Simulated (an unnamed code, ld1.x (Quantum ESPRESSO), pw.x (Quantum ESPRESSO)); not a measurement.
From atom to crystal: TM potential for rhodium

ld1.x (Quantum ESPRESSO) 7.5 input, shortened:

```
&input
   title='Rh', zed=45., rel=1, dft='PW', iswitch=3,
   config='[Kr] 4d8 5s1 5p0'
 /
 &inputp
   pseudotype=2, tm=.true., lloc=0,
   nlcc=.true.
 /
3
5P  2  1   0.00   0.00  3.90  3.90  0.0
4D  3  2   8.00   0.00  1.30  1.30  0.0
5S  1  0   1.00   0.00  2.90  2.90  0.0
 &test
   configts(1)='4d8 5s1 5p0'
 /
```

Crystal test: diamond Rh in pw.x 7.5, no spin, 9³ k-points, Fermi–Dirac smearing 0.01 Ry, cutoffs 100/400 Ry. The reference is all-electron LAPW (unnamed code) with the same functional, mesh and smearing; V0 and B0 come from Birch–Murnaghan fits to the pressures at five volumes. Errors are pseudo minus all-electron; Δ is the rms difference of the E(V) curves that follow from these fits, minima aligned, over ±6 % about the mean V0. Mesh and smearing are coarse, so the numbers serve the comparison and aren't converged zero-temperature values; the lattice is a test structure that the element need not adopt.

```tsv
V (Å³/atom)	P all-electron (GPa)	P pseudo (GPa)
18.664	9.18	21.27
19.155	4.17	15.13
19.646	-0.14	9.82
20.137	-3.84	5.23
20.628	-7.02	1.27
```

All-electron: a0 = 5.395 Å (V0 = 19.63 Å³/atom), B0 = 160.3 GPa.

Pseudopotential: mean pressure error (GPa): +10.08. The pressure does not cross zero within the volumes sampled, so no fit is given. The largest radius (3.90 bohr) exceeds half the bond length (2.21 bohr), so the spheres overlap, which is one possible source of error among others. This is a poor potential for the solid. Atomic configuration tests: 1 of 9 tests not solved or not reliable.

**Question.** At the middle volume, how do free energy and pressure move when the wave cutoff is lowered (ecutrho kept at four times it)?

**Answer.**

```
cutoff (Ry)  shift of F (meV/atom)  shift of P (GPa)
         45                +2006.4            -71.76
         60                 +184.5            -10.40
         80                   +2.2             -0.23
```

The run at the middle volume (35 k-points, 9 iterations) took about 39 s on one core of a shared host (Neoverse-V1, 32 threads, 247 GiB, load 23).
